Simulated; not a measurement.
# Si2Bi2Se: a bulk modulus from differences

The structure comes from a proposed guess, relaxed at this level; another structure or a mixture of phases may lie lower.

Level of theory: DFT PBE, scalar-relativistic, plane waves, PAW. The final run on the 10-atom cell used 420 eV, a Γ-centred 6×6×6 mesh, 0.01 eV smearing and no spin polarisation.

```cif
data_structure
_symmetry_space_group_name_H-M 'P 1'
_symmetry_Int_Tables_number 1
_cell_length_a 7.0955
_cell_length_b 7.0955
_cell_length_c 7.0091
_cell_angle_alpha 90.000
_cell_angle_beta 90.000
_cell_angle_gamma 62.245
_cell_volume 312.28
loop_
_atom_site_label
_atom_site_type_symbol
_atom_site_fract_x
_atom_site_fract_y
_atom_site_fract_z
_atom_site_occupancy
Si1 Si 0.69352 0.99273 0.71777 1
Si2 Si 0.00727 0.30648 0.71777 1
Si3 Si 0.30648 0.00727 0.21777 1
Si4 Si 0.99273 0.69352 0.21777 1
Bi1 Bi 0.06205 0.64774 0.82986 1
Bi2 Bi 0.35226 0.93795 0.82986 1
Bi3 Bi 0.93795 0.35226 0.32986 1
Bi4 Bi 0.64774 0.06205 0.32986 1
Se1 Se 0.70417 0.29583 0.84234 1
Se2 Se 0.29583 0.70417 0.34234 1
```

The cell was set to several volumes, with shape and atoms relaxed at each where symmetry leaves them free. Pressure is positive in compression, and energies count from the lowest row.

| row | V (Å³/atom) | P (GPa) | ΔE (meV/atom) | gap on mesh (eV) |
| --- | --- | --- | --- | --- |
| 1 | 27.481 | 3.51 | 35.2 | 0.00 |
| 2 | 28.417 | 2.34 | 18.2 | 0.00 |
| 3 | 29.354 | ? | ? | ? |
| 4 | 30.291 | 0.62 | 1.6 | 0.04 |
| 5 | 31.228 | -0.01 | 0.0 | 0.08 |
| 6 | 32.165 | -0.56 | 1.7 | 0.12 |
| 7 | 33.102 | -0.98 | 6.3 | 0.15 |
| 8 | 34.351 | -1.45 | 15.8 | 0.17 |

Task: Find B = −V·ΔP/ΔV from rows 4 and 6 and from rows 1 and 2, and from the two its slope B′ and its value B0 at zero pressure.

Result: Rows 4 and 6 give −(30.291 + 32.165)/2 × (-0.56 − (0.62))/(32.165 − 30.291) = 19.7 GPa at a mean pressure of 0.03 GPa. Rows 1 and 2 give −(27.481 + 28.417)/2 × (2.34 − (3.51))/(28.417 − 27.481) = 34.9 GPa at a mean pressure of 2.92 GPa. So B′ = (34.9 − 19.7)/(2.92 − (0.03)) = 5.26 and B0 = 19.7 − 5.26 × (0.03) = 19.5 GPa. A third-order Birch–Murnaghan fit to all the energies gives B0 = 19.5 GPa and B′ = 5.5.

Task: Estimate the pressure and energy of row 3.

Result: From row 5, V0 = 31.228 × (1 + (-0.01)/19.5) = 31.212 Å³/atom. Murnaghan's form P = (B0/B′)·[(V0/V)^B′ − 1] gives (19.5/5.26) × [(31.212/29.354)^5.26 − 1] = 1.41 GPa; the computed pressure is 1.41 GPa, so the estimate is off by 0.00 GPa. The work of compression from row 4, with the mean of the two pressures, gives ΔE = 1.6 + (1.41 + 0.62)/2 × (30.291 − 29.354)/160.2 × 1000 = 7.5 meV/atom (1 eV/Å³ = 160.2 GPa); the computed value is 7.4 meV/atom. It has no gap on its mesh.

Spin–orbit coupling, which can matter for Bi, is left out. Kohn–Sham gaps at this level usually fall short of measured ones. The missing spin–orbit coupling can work the other way here. Small gaps are read on the mesh alone, and bands can cross between its points. All volumes keep the k mesh of the relaxed cell. A later test with randomly moved atoms came back to the same energy, though modes that don't fit the test's cell weren't probed.

Wall-clock times with 10 atoms in the input, where recorded: PBE cell relaxation (2 runs), 32 s to 3.5 min each; PBE fixed-volume relaxation (7 runs), 4 to 5.2 min each. They ran on one thread of AMD EPYC 9R45 (Zen 5). Launch command: `dft run input.yaml --threads 1 --pin off --max-ram 2560MiB --backend cpu --events-out ev --progress --plain --runs-dir out`. The times give a sense of scale, and aren't a controlled comparison. The hosts were shared, so the times are rough. The program was a development build.
